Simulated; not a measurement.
**Structure optimisation: magnesium, simple cubic**

Method: DFT, PBEsol, plane waves (420 eV) with PAW, scalar-relativistic. The PAW files were generated under PBE, with cores re-solved for the functional.

k-point mesh 11×11×11, Fermi-Dirac smearing 0.1 eV, no spin polarisation. Cell and atoms relax.

Starting structure:

```
Mg
1.0
     2.92775    0.00000    0.00000
     0.00000    2.92775    0.00000
     0.00000    0.00000    2.92775
Mg
1
Direct
  0.00000 0.00000 0.00000
```

Task: What cell does the relaxation end in?

Result: Pm-3m with a = 2.996 Å; 26.89 Å³ per atom against 25.10 at the start (7.1 %).

Task: How much energy does the relaxation gain?

Result: 10.1 meV per atom.

The PBEsol relaxation behind this took 1.7 s of wall time on 2 threads of Intel Xeon 6975P-C (Granite Rapids). The host was shared with other jobs. The program was a development build.
